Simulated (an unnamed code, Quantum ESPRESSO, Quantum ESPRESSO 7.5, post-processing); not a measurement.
**1T-GeCl2, 1 layer in a field-effect set-up**

Wanted: induced charge and band edges of 1T-GeCl2, 1 layer beside a charged plate.

Main program and level: Quantum ESPRESSO 7.5; plane-wave DFT, LDA, GBRV ultrasoft pseudopotentials (geometry by the unnamed code with PAW datasets; geometry under PBE).

Report form: the programs' logs are mostly left out.

## (1) The starting structure

The cell holds 3 atoms: 2 Cl and 1 Ge. Cell: a = 3.039 Å, b = 3.039 Å, c = 24.588 Å, α = 90.0°, β = 90.0°, γ = 120.0°. It derives from GeCl2. Vacuum lies along c.

This sheet is a model structure: its symmetry is held, and its stability is not tested here.

## (2) Relaxation with the unnamed code

The geometry comes first, from a plane-wave PAW code, so that the later runs on this slab share one structure.

input.yaml reads:

```yaml
crystal:
  lattice:
    - [3.03854, 0.0, 0.0]
    - [-1.51927, 2.6314528304, 0.0]
    - [0.0, 0.0, 24.5883005154]
  atoms:
    - { symbol: Cl, position: [0.6666666667, 0.3333333333, 0.4473672344] }
    - { symbol: Ge, position: [0.0, 0.0, 0.5] }
    - { symbol: Cl, position: [0.3333333333, 0.6666666667, 0.5526327656] }
kpoints:
  mp_grid: { grid: [12, 12, 1] }
hamiltonian:
  xc: pbe
scf:
  occupations: { method: fermi_dirac, width: 0.05 }
  convergence: { dr2_threshold: 1.0e-08 }
efield:
  axis: 3
  dipole_correction: true
  ramp_position: 0.97
  ramp_width: 0.04
relax:
  f_tol: 0.01
  cell: { fix: [c, alpha, beta] }
output:
  write_potential: true
  write_density: true
  volumetric_format: npy
```

Started as:

```bash
$ dft run input.yaml --threads 4 --pin off --max-ram 8192MiB --backend cpu --events-out ev --progress --plain --runs-dir out
```

Elapsed: 28 s, on 4 threads of Arm Neoverse V1, shared host; peak memory 0.6 GiB.

Relaxation path:

| step | energy less that of the first step (eV) | largest force component (eV/Å) | pressure (GPa) | volume (Å³) |
| --- | --- | --- | --- | --- |
| 1 | 0.0000 | 7.4251 | 19.22 | 196.60 |
| 2 | -3.9220 | 3.7518 | 9.74 | 216.69 |
| 3 | -5.6704 | 1.0214 | 3.77 | 237.62 |
| 4 | -6.1355 | 0.3247 | 1.74 | 259.48 |
| 5 | -6.3333 | 0.0450 | 0.49 | 281.97 |
| 6 | -6.3599 | 0.0104 | -0.11 | 295.47 |
| 7 | -6.3601 | 0.0023 | -0.05 | 294.34 |
| 8* | -6.4892 | 0.0022 | 0.57 | 294.34 |
| 9 | -6.5495 | 0.0334 | 0.26 | 309.38 |
| 10 | -6.5761 | 0.0005 | -0.05 | 334.24 |
| 11 | -6.5773 | 0.0087 | 0.01 | 330.30 |
| 12* | -6.5783 | 0.0086 | 0.01 | 330.30 |

Relaxation steps marked * repeat the geometry before them on a plane-wave basis chosen anew for their cell, so energy and pressure can jump there.

```
cell as run  before  after   change
      a (Å)   3.039  3.938  +29.6 %
      b (Å)   3.039  3.938  +29.6 %
```

The atoms that moved most (Å, along periodic axes as changes of fractional coordinates times the final cell, across vacuum about the mean position):

| atom | dx | dy | dz | length |
| --- | --- | --- | --- | --- |
| Cl1 | 0.000 | 0.000 | -0.175 | 0.175 |
| Cl3 | 0.000 | 0.000 | 0.175 | 0.175 |

Final coordinates:

```xyz
3
Lattice="3.9384 0.0000 0.0000 -1.9692 3.4108 0.0000 0.0000 0.0000 24.5883" Properties=species:S:1:pos:R:3
Cl    1.9692    1.1369   10.8251
Ge    0.0000    0.0000   12.2942
Cl    0.0000    2.2739   13.7632
```

Numbers from this step:

```
free energy                                                      : -6456.2895 eV
Fermi energy                                                     : -3.302 eV
gap by band count                                                : 2.613 eV
symmetry operations                                              : 6
dipole along the normal                                          : -2.88e-5 e·Å
vacuum level at the upper face over a Fermi level inside the gap : 5.660 eV
vacuum level at the lower face over a Fermi level inside the gap : 5.660 eV
```

## (3) SCF with pw.x: neutral sheet, no gate

The neutral sheet is the reference for densities and bands.

Level of this step: plane-wave DFT, LDA, GBRV ultrasoft pseudopotentials (Quantum ESPRESSO 7.5).

g0.in reads:

```
&control
  prefix = 'g0'
  outdir = './out'
  pseudo_dir = './pseudo'
  calculation = 'scf'
  tprnfor = .true.
  tefield = .true.
  dipfield = .true.
/
&system
  ibrav = 0
  nat = 3
  ntyp = 2
  ecutwfc = 40
  ecutrho = 200
  occupations = 'smearing'
  smearing = 'fd'
  degauss = 0.004
  edir = 3
  emaxpos = 0.223885
  eopreg = 0.01
  eamp = 0.0
  nbnd = 20
/
&electrons
  conv_thr = 1e-07
  mixing_beta = 0.4
  electron_maxstep = 120
  mixing_mode = 'local-TF'
/
ATOMIC_SPECIES
  Cl  35.4500  cl_lda_v1.4.uspp.F.UPF
  Ge  72.6300  ge_lda_v1.4.uspp.F.UPF
CELL_PARAMETERS angstrom
  3.93844603815693 0.00000000000000 0.00000000000000
  -1.96922301907847 3.41079432047808 -0.00000000000000
  0.00000000000000 0.00000000000000 24.58830051540000
ATOMIC_POSITIONS crystal
  Cl  0.666666666667 0.333333333333 0.440253082056
  Ge  0.000000000000 -0.000000000000 0.500000056772
  Cl  0.333333333333 0.666666666667 0.559746861172
K_POINTS automatic
  12 12 1 0 0 0
```

Started as:

```bash
$ OMP_NUM_THREADS=1 mpirun -n 4 pw.x -nk 4 -in g0.in > g0.out
```

Numbers from this step:

* free energy: -3807.0169 eV
* Fermi energy: -3.628 eV
* dipole along the normal: 1.87e-4 e·Å
* valence top, on the run's zero: -4.918 eV
* conduction bottom, on the run's zero: -2.474 eV
* gap by band count: 2.444 eV

The run needed 13 iterations to bring the estimated error under 1e-07 Ry.

## (4) Valence density

The density shows how far the electrons spill into the vacuum.

g0.rho.in reads:

```
&inputpp
  prefix = 'g0'
  outdir = './out'
  filplot = 'g0.rho.dat'
  plot_num = 0
/
```

Started as:

```bash
$ OMP_NUM_THREADS=1 mpirun -n 4 pp.x -in g0.rho.in > g0.rho.out
```

This step gave:

```
electrons by integration : 28.00 e
```

The valence density, planar mean oscillates, so the rows of the table below give means over windows of 1 Å about each position, cut where the curve ends. Its maxima inside the range that stand out by 2 % of the span (Å: e/Å³): 11.2: 0.379, 12.3: 1.44, 13.4: 0.379. Its minima: 11.6: 0.292, 13.0: 0.292.

Mean over planes. The valence density, planar mean by z; means over each step:

z (Å), valence density, planar mean (e/Å³) and a bar:
```
        7       0.00 
        8       0.00 
        9       0.01 
       10       0.15 ######
       11       0.36 ##############
       12       0.78 ##############################
       13       0.42 ################
       14       0.32 ############
       15       0.05 ##
       16       0.00 
       17       0.00
```

Valence density in the ca plane at fractional y = 0.333, with atoms of Cl within 0.2 Å of it. It is the smooth field of the valence electrons, not physical close to the nuclei.

Ten steps, logarithmic in the rise over the least value, from '0' (0.0 e/Å³) to '9' (1.6 e/Å³), each cell a mean:
```
00000000000000002457776543343321000000000000
00000000000000013589998543222210000000000000
00000000000000014699799642111100000000000000
00000000000000014799599642111100000000000000
00000000000000013689998542222110000000000000
00000000000000002467776543333321000000000000
00000000000000001234554445555432100000000000
00000000000000000112334555666542100000000000
00000000000000000112334555666542100000000000
00000000000000001234444445555432100000000000
```
Columns run along c (16.0 Å, from fractional 0.14 to 0.80 of the cell), rows up along a (3.9 Å). Atoms in or near the plane, at fractional coordinates: Cl at (0.44, 0.67).

## (5) Electrostatic potential

The neutral sheet's potential is written as the reference.

g0.pot.in reads:

```
&inputpp
  prefix = 'g0'
  outdir = './out'
  filplot = 'g0.pot.dat'
  plot_num = 11
/
```

Started as:

```bash
$ OMP_NUM_THREADS=1 mpirun -n 4 pp.x -in g0.pot.in > g0.pot.out
```

## (6) Band structure: neutral sheet, no gate

A bands run reads the converged density and follows the path given under K_POINTS.

g0.bands.in, as its differences from the input of step 3:

```diff
@@ -1,7 +1,6 @@
 &control
-  prefix = 'g0'
+  prefix = 'g0.bands'
   outdir = './out'
   pseudo_dir = './pseudo'
-  calculation = 'scf'
-  tprnfor = .true.
+  calculation = 'bands'
   tefield = .true.
@@ -41,3 +40,7 @@
   Cl  0.333333333333 0.666666666667 0.559746861172
-K_POINTS automatic
-  12 12 1 0 0 0
+K_POINTS crystal_b
+4
+  0.0000000000 0.0000000000 0.0000000000 14
+  0.5000000000 0.0000000000 0.0000000000 14
+  0.3333333333 0.3333333333 0.0000000000 14
+  0.0000000000 0.0000000000 0.0000000000 1
```

Started as:

```bash
$ cp -r out/g0.save out/g0.bands.save
$ cp out/g0.xml out/g0.bands.xml
$ OMP_NUM_THREADS=1 mpirun -n 4 pw.x -nk 4 -in g0.bands.in > g0.bands.out
```

Band numbers count within the set of bands kept for display. Electronic bands along the path, in eV, zero at the highest filled level of the SCF mesh; v1 is the highest filled band, c1 the lowest empty one:

```csv
point,v4,v3,v2,v1,c1,c2,c3,c4
Γ,-1.64,-1.64,-1.60,-0.66,2.44,3.94,3.94,6.68
halfway,-2.29,-1.58,-1.53,-0.18,3.29,4.34,4.43,7.35
M,-2.46,-1.62,-1.61,-0.56,3.52,4.75,5.07,7.00
halfway,-2.67,-1.74,-1.58,-0.21,4.04,4.62,5.01,7.52
K,-3.06,-1.66,-1.66,0.00,4.57,4.57,4.92,8.57
halfway,-2.09,-1.82,-1.49,-0.09,3.75,4.06,4.63,7.63
Γ,-1.64,-1.64,-1.60,-0.66,2.44,3.94,3.94,6.68
```

Along this path the valence top lies at K and the conduction bottom at Γ.

## (7) SCF with pw.x: charge -0.016 e against a gate

gate = .true. adds a charged plate at zgate that balances tot_charge; a barrier (block_1 to block_2, block_height) keeps the electrons off it, and dipfield leaves the far side free of field. Negative tot_charge adds electrons. The total energies that the log prints beside a gate are not used here.

g1.in, as its differences from the input of step 3:

```diff
@@ -1,3 +1,3 @@
 &control
-  prefix = 'g0'
+  prefix = 'g1'
   outdir = './out'
@@ -8,2 +8,3 @@
   dipfield = .true.
+  gate = .true.
 /
@@ -22,2 +23,8 @@
   eamp = 0.0
+  zgate = 0.235885
+  block = .true.
+  block_1 = 0.154545
+  block_2 = 0.317224
+  block_height = 2.0
+  tot_charge = -0.016
   nbnd = 20
@@ -29,2 +36,3 @@
   mixing_mode = 'local-TF'
+  startingpot = 'file'
 /
```

Started as:

```bash
$ cp -r out/g0.save out/g1.save
$ OMP_NUM_THREADS=1 mpirun -n 4 pw.x -nk 4 -in g1.in > g1.out
```

Read from the output:

* Fermi energy: -2.316 eV

Routines nest. By routine:

```csv
routine,calls
PWSCF,1
electrons,1
c_bands,12
cegterg,60
h_psi,371
fftw,8192
vloc_psi,371
mix_rho,12
sum_band,12
ffts,1378
sum_band:loo,12
newd,13
addusdens,12
calbec,451
```

The run needed 12 iterations to bring the estimated error under 1e-07 Ry.

## (8) Density by pp.x

g1.rho.in reads:

```
&inputpp
  prefix = 'g1'
  outdir = './out'
  filplot = 'g1.rho.dat'
  plot_num = 0
/
```

Started as:

```bash
$ OMP_NUM_THREADS=1 mpirun -n 4 pp.x -in g1.rho.in > g1.rho.out
```

This step gave:

* electrons by integration: 28.02 e

The density integrates to 28.016 electrons, as the 28.02 of the input ask.

## (9) Potential by pp.x

The potential should show the barrier, the kink at the plate, the step of the dipole correction and a flat far side.

g1.pot.in reads:

```
&inputpp
  prefix = 'g1'
  outdir = './out'
  filplot = 'g1.pot.dat'
  plot_num = 11
/
```

Started as:

```bash
$ OMP_NUM_THREADS=1 mpirun -n 4 pp.x -in g1.pot.in > g1.pot.out
```

Electrostatic potential energy of an electron, with the sawtooth; zero at the Fermi level. The potential energy, planar mean by z:

z (Å), potential energy, planar mean (eV) and a bar from the least value:
```
        0        4.8 ##########
        1        4.8 ##########
        2        4.8 ##########
        3        4.8 ##########
        4       26.1 ##########################
        5       32.0 ##############################
        6       31.0 #############################
        7       31.3 #############################
        8        4.3 ##########
        9        4.4 ##########
       10        2.5 ########
       11       -9.1 
       12       -6.2 ##
       13       -3.5 ####
       14       -7.2 #
       15        4.2 ##########
       16        4.7 ##########
       17        4.8 ##########
       18        4.8 ##########
       19        4.8 ##########
       20        4.8 ##########
       21        4.8 ##########
       22        4.8 ##########
       23        4.8 ##########
       24        4.8 ##########
```

## (10) Induced charge

Planar mean against z:

| z (Å) | planar mean (e/Å³) |
| --- | --- |
| 5 | -9.9e-9 |
| 6 | -2.3e-7 |
| 7 | -5.3e-6 |
| 8 | -2.1e-5 |
| 9 | 1.6e-4 |
| 10 | 7.4e-4 |
| 11 | 3.2e-4 |
| 12 | -1.4e-4 |
| 13 | 1.5e-4 |
| 14 | 1.9e-5 |
| 15 | -1.8e-5 |
| 16 | -6.5e-7 |
| 17 | 7.8e-8 |
| 18 | 2.1e-8 |

Table of running integral, electrons below z by z:

```csv
z (Å),"running integral, electrons below z (e/Å²)"
6,-8.6e-8
7,-2.0e-6
8,-2.1e-5
9,2.6e-5
10,5.1e-4
11,0.00100
12,0.00116
13,0.00109
14,0.00122
15,0.00120
16,0.00119
17,0.00119
18,0.00119
19,0.00119
20,0.00119
21,0.00119
22,0.00119
23,0.00119
24,0.00119
```

## (11) SCF with pw.x: charge -0.048 e against a gate

g2.in, as its differences from the input of step 7:

```diff
@@ -1,3 +1,3 @@
 &control
-  prefix = 'g1'
+  prefix = 'g2'
   outdir = './out'
@@ -28,3 +28,3 @@
   block_height = 2.0
-  tot_charge = -0.016
+  tot_charge = -0.048
   nbnd = 20
```

Started as:

```bash
$ cp -r out/g1.save out/g2.save
$ OMP_NUM_THREADS=1 mpirun -n 4 pw.x -nk 4 -in g2.in > g2.out
```

Numbers from this step:

```
Fermi energy : -2.023 eV
```

## (12) Density by pp.x

g2.rho.in reads:

```
&inputpp
  prefix = 'g2'
  outdir = './out'
  filplot = 'g2.rho.dat'
  plot_num = 0
/
```

Started as:

```bash
$ OMP_NUM_THREADS=1 mpirun -n 4 pp.x -in g2.rho.in > g2.rho.out
```

Read from the output:

| Property | Result |
| --- | --- |
| electrons by integration | 28.05 e |

## (13) Electrostatic potential

plot_num = 11 writes the bare and Hartree potential. It leaves out exchange and correlation, which fade slowly, so it flattens close to the surface.

g2.pot.in reads:

```
&inputpp
  prefix = 'g2'
  outdir = './out'
  filplot = 'g2.pot.dat'
  plot_num = 11
/
```

Started as:

```bash
$ OMP_NUM_THREADS=1 mpirun -n 4 pp.x -in g2.pot.in > g2.pot.out
```

## (14) Band structure: charge -0.048 e against a gate

g2.bands.in, as its differences from the input of step 6:

```diff
@@ -1,3 +1,3 @@
 &control
-  prefix = 'g0.bands'
+  prefix = 'g2.bands'
   outdir = './out'
@@ -7,2 +7,3 @@
   dipfield = .true.
+  gate = .true.
 /
@@ -21,2 +22,8 @@
   eamp = 0.0
+  zgate = 0.235885
+  block = .true.
+  block_1 = 0.154545
+  block_2 = 0.317224
+  block_height = 2.0
+  tot_charge = -0.048
   nbnd = 20
```

Started as:

```bash
$ cp -r out/g2.save out/g2.bands.save
$ cp out/g2.xml out/g2.bands.xml
$ OMP_NUM_THREADS=1 mpirun -n 4 pw.x -nk 4 -in g2.bands.in > g2.bands.out
```

This step gave:

```
valence top, on the run's zero       : -4.695 eV
conduction bottom, on the run's zero : -2.228 eV
gap by band count                    : 2.466 eV
```

Band numbers count within the set of bands kept for display. The electronic bands at the labelled points (eV, zero at the Fermi level; # counts the bands kept):

```csv
point,#3,#4,#5,#6,#7,#8,#9,#10
Γ,-4.32,-4.29,-4.29,-3.35,-0.20,1.29,1.29,4.12
halfway,-4.98,-4.28,-4.21,-2.85,0.63,1.68,1.78,4.77
M,-5.16,-4.30,-4.29,-3.23,0.86,2.10,2.41,4.31
halfway,-5.35,-4.43,-4.27,-2.88,1.39,1.96,2.36,4.82
K,-5.73,-4.39,-4.33,-2.67,1.90,1.91,2.28,5.82
halfway,-4.77,-4.50,-4.19,-2.76,1.11,1.39,1.98,5.04
Γ,-4.32,-4.29,-4.29,-3.35,-0.20,1.29,1.29,4.12
```

An edge by band count lies at the Fermi level or within reach of the smearing, so that band is partly filled.

Along this path the valence top lies at K and the conduction bottom at Γ.

## (15) Induced charge

Planar mean against z:

```csv
z (Å),planar mean (e/Å³)
5,-9.9e-9
6,-2.3e-7
7,-5.2e-6
8,1.0e-5
9,5.6e-4
10,0.00211
11,9.6e-4
12,-4.5e-4
13,4.6e-4
14,5.3e-5
15,-5.5e-5
16,-1.4e-6
17,4.0e-7
18,7.7e-8
```

The running integral, electrons below z by z:

| z (Å) | running integral, electrons below z (e/Å²) |
| --- | --- |
| 6.0 | -8.6e-8 |
| 6.5 | -4.1e-7 |
| 7.0 | -2.0e-6 |
| 7.5 | -8.1e-6 |
| 8.0 | -1.2e-5 |
| 8.5 | 3.1e-5 |
| 9.0 | 2.2e-4 |
| 9.5 | 7.4e-4 |
| 10.0 | 0.00169 |
| 10.5 | 0.00254 |
| 11.0 | 0.00308 |
| 11.5 | 0.00351 |
| 12.0 | 0.00349 |
| 12.5 | 0.00323 |
| 13.0 | 0.00329 |
| 13.5 | 0.00356 |
| 14.0 | 0.00365 |
| 14.5 | 0.00363 |
| 15.0 | 0.00359 |
| 15.5 | 0.00358 |
| 16.0 | 0.00357 |
| 16.5 | 0.00357 |
| 17.0 | 0.00357 |
| 17.5 | 0.00357 |
| 18.0 | 0.00357 |
| 18.5 | 0.00357 |
| 19.0 | 0.00357 |
| 19.5 | 0.00357 |
| 20.0 | 0.00357 |
| 20.5 | 0.00357 |
| 21.0 | 0.00357 |
| 21.5 | 0.00357 |
| 22.0 | 0.00357 |
| 22.5 | 0.00357 |
| 23.0 | 0.00357 |
| 23.5 | 0.00357 |
| 24.0 | 0.00357 |

## (16) SCF with pw.x: charge -0.0959 e against a gate

g3.in, as its differences from the input of step 11:

```diff
@@ -1,3 +1,3 @@
 &control
-  prefix = 'g2'
+  prefix = 'g3'
   outdir = './out'
@@ -28,3 +28,3 @@
   block_height = 2.0
-  tot_charge = -0.048
+  tot_charge = -0.0959
   nbnd = 20
```

Started as:

```bash
$ cp -r out/g2.save out/g3.save
$ OMP_NUM_THREADS=1 mpirun -n 4 pw.x -nk 4 -in g3.in > g3.out
```

Numbers from this step:

| Property | Result |
| --- | --- |
| Fermi energy | -1.615 eV |

## (17) Density by pp.x

g3.rho.in reads:

```
&inputpp
  prefix = 'g3'
  outdir = './out'
  filplot = 'g3.rho.dat'
  plot_num = 0
/
```

Started as:

```bash
$ OMP_NUM_THREADS=1 mpirun -n 4 pp.x -in g3.rho.in > g3.rho.out
```

This step gave:

```
electrons by integration : 28.10 e
```

## (18) Potential by pp.x

g3.pot.in reads:

```
&inputpp
  prefix = 'g3'
  outdir = './out'
  filplot = 'g3.pot.dat'
  plot_num = 11
/
```

Started as:

```bash
$ OMP_NUM_THREADS=1 mpirun -n 4 pp.x -in g3.pot.in > g3.pot.out
```

Each curve counts from the Fermi level of its own run.

The runs together. Table of potential energy by z:

```
z (Å)  1.2×10¹³ electrons per cm² (eV)  3.6×10¹³ electrons per cm² (eV)  7.1×10¹³ electrons per cm² (eV)
    0                             4.76                             4.66                             4.53
    1                             4.76                             4.66                             4.53
    2                             4.76                             4.66                             4.53
    3                             4.76                             4.66                             4.53
    4                             26.1                             26.0                             25.9
    5                             32.0                             31.9                             31.7
    6                             31.0                             29.1                             26.3
    7                             31.3                             29.8                             27.6
    8                             4.25                             3.21                             1.71
    9                             4.40                             3.78                             2.90
   10                             2.48                             2.19                             1.79
   11                            -9.08                            -9.24                            -9.44
   12                            -6.18                            -6.31                            -6.49
   13                            -3.54                            -3.64                            -3.77
   14                            -7.19                            -7.29                            -7.41
   15                             4.22                             4.11                             3.98
   16                             4.74                             4.64                             4.51
   17                             4.76                             4.66                             4.52
   18                             4.76                             4.66                             4.53
   19                             4.76                             4.66                             4.53
   20                             4.76                             4.66                             4.53
   21                             4.76                             4.66                             4.53
   22                             4.76                             4.66                             4.53
   23                             4.76                             4.66                             4.53
   24                             4.76                             4.66                             4.53
```

[end of part 1 of 2]

[Logs are printed without paths, hosts, clocks, repeated set-up lines and the standing remarks that a program may print on its own settings, such as how far it seeks lower states.]

[Hosts, paths, dates, database ids (printed as entryN), source tags and the programs' standing remarks are cut or masked in the printed files.]

[Maps of the electrostatic potential energy from the unnamed code leave out the sawtooth potential of an applied field or a dipole correction, so their vacuum need not be flat; planar profiles and work functions include it.]
